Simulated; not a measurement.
Molecular dynamics on a 2×2×2 supercell (16 atoms) of ZnS (rocksalt), relaxed with r2SCAN. Forces come from PBEsol in a plane-wave code: constant energy and volume (NVE), velocities drawn at 300 K, steps of 2 fs. Spin polarisation is off, nuclei are classical, and the run is far too short for thermal averages. The structure comes from a prototype and may be hypothetical.

```yaml
crystal:
  lattice:
    - [0.0, 5.0620454666, 5.0620454666]
    - [5.0620454666, 0.0, 5.0620454666]
    - [5.0620454666, 5.0620454666, 0.0]
  atoms:
    - { symbol: Zn, position: [0.0, 0.0, 0.0] }
    - { symbol: S, position: [0.25, 0.25, 0.25] }
    - { symbol: Zn, position: [0.0, 0.0, 0.5] }
    - { symbol: S, position: [0.25, 0.25, 0.75] }
    - { symbol: Zn, position: [0.0, 0.5, 0.0] }
    - { symbol: S, position: [0.25, 0.75, 0.25] }
    - { symbol: Zn, position: [0.0, 0.5, 0.5] }
    - { symbol: S, position: [0.25, 0.75, 0.75] }
    - { symbol: Zn, position: [0.5, 0.0, 0.0] }
    - { symbol: S, position: [0.75, 0.25, 0.25] }
    - { symbol: Zn, position: [0.5, 0.0, 0.5] }
    - { symbol: S, position: [0.75, 0.25, 0.75] }
    - { symbol: Zn, position: [0.5, 0.5, 0.0] }
    - { symbol: S, position: [0.75, 0.75, 0.25] }
    - { symbol: Zn, position: [0.5, 0.5, 0.5] }
    - { symbol: S, position: [0.75, 0.75, 0.75] }
kpoints:
  mp_grid: { grid: [2, 2, 2] }
hamiltonian:
  xc: pbesol
scf:
  occupations: { method: fermi_dirac, width: 0.026 }
md:
  ensemble: nve
  temperature: 300
  timestep: 2.0
  n_steps: 30
  initial_velocities: maxwell_boltzmann
  seed: 9203
```

Command: `dft run input.yaml --threads 4 --pin off --max-ram 3686MiB --backend cpu --events-out ev --progress --plain --runs-dir out`.

Task: It ran on 4 threads of Arm Neoverse V1, on a shared host, load about 1.0 per core. About how long did it take, and what peak of host memory did it reach?

Result: About 68 s, with a peak of 0.96 GiB.

```tsv
step	t (fs)	T (K)	free energy F from step 0 (meV/atom)	kinetic energy (meV/atom)	largest force (eV/Å)
0	0	300	0.0	36.4	0.00
1	2	299	0.1	36.2	0.10
2	4	295	0.6	35.8	0.20
3	6	290	1.2	35.1	0.30
4	8	283	2.1	34.3	0.39
5	10	275	3.1	33.3	0.48
6	12	266	4.1	32.2	0.55
7	14	257	5.2	31.2	0.62
8	16	249	6.2	30.1	0.68
9	18	241	7.2	29.2	0.73
10	20	234	8.1	28.3	0.79
11	22	227	8.8	27.6	0.85
12	24	222	9.5	26.9	0.91
13	26	218	9.9	26.4	0.97
14	28	216	10.2	26.1	1.03
15	30	215	10.4	26.0	1.07
16	32	216	10.2	26.1	1.11
17	34	218	9.9	26.5	1.14
18	36	223	9.4	27.0	1.15
19	38	229	8.6	27.7	1.15
20	40	236	7.7	28.6	1.14
21	42	245	6.7	29.7	1.12
22	44	254	5.6	30.8	1.09
23	46	263	4.4	31.9	1.04
24	48	273	3.3	33.0	0.98
25	50	281	2.3	34.1	0.91
26	52	289	1.4	35.0	0.84
27	54	295	0.7	35.7	0.75
28	56	299	0.2	36.2	0.73
29	58	301	-0.1	36.4	0.76
30	60	300	0.0	36.4	0.78
```

The temperature starts at 300 K, is lowest at step 15 (215 K, 30 fs) and ends at 300 K. The conserved energy stays within 0.03 meV an atom. By the last step the atoms have moved 0.20 Å in the root mean square, the drift of the whole cell taken out, 0.34 Å at most.

Positions (Å) and forces (eV/Å) at step 30:
```
Zn  -0.063   0.097   0.152     0.198  -0.166  -0.588
S    2.678   2.428   2.239     0.065  -0.124   0.409
Zn   2.555   2.590  -0.043    -0.025  -0.036   0.122
S    4.887   4.980   2.490    -0.008   0.341  -0.080
Zn   2.441   0.046   2.398     0.116  -0.297   0.304
S    4.999   2.544   5.162     0.099  -0.032   0.344
Zn   5.108   2.422   2.548    -0.253  -0.019  -0.018
S    7.529   5.301   5.003     0.280  -0.408  -0.096
Zn  -0.061   2.532   2.632    -0.117  -0.102  -0.421
S    2.645   4.900   5.090     0.177  -0.040   0.060
Zn   2.513   5.027   2.631    -0.177   0.152  -0.129
S    5.128   7.559   4.997    -0.112  -0.067  -0.013
Zn   2.527   2.541   4.845     0.082   0.392   0.171
S    5.187   4.930   7.765     0.225   0.403   0.118
Zn   5.230   5.069   5.043    -0.753  -0.065   0.207
S    7.439   7.702   7.838     0.203   0.068  -0.390
```
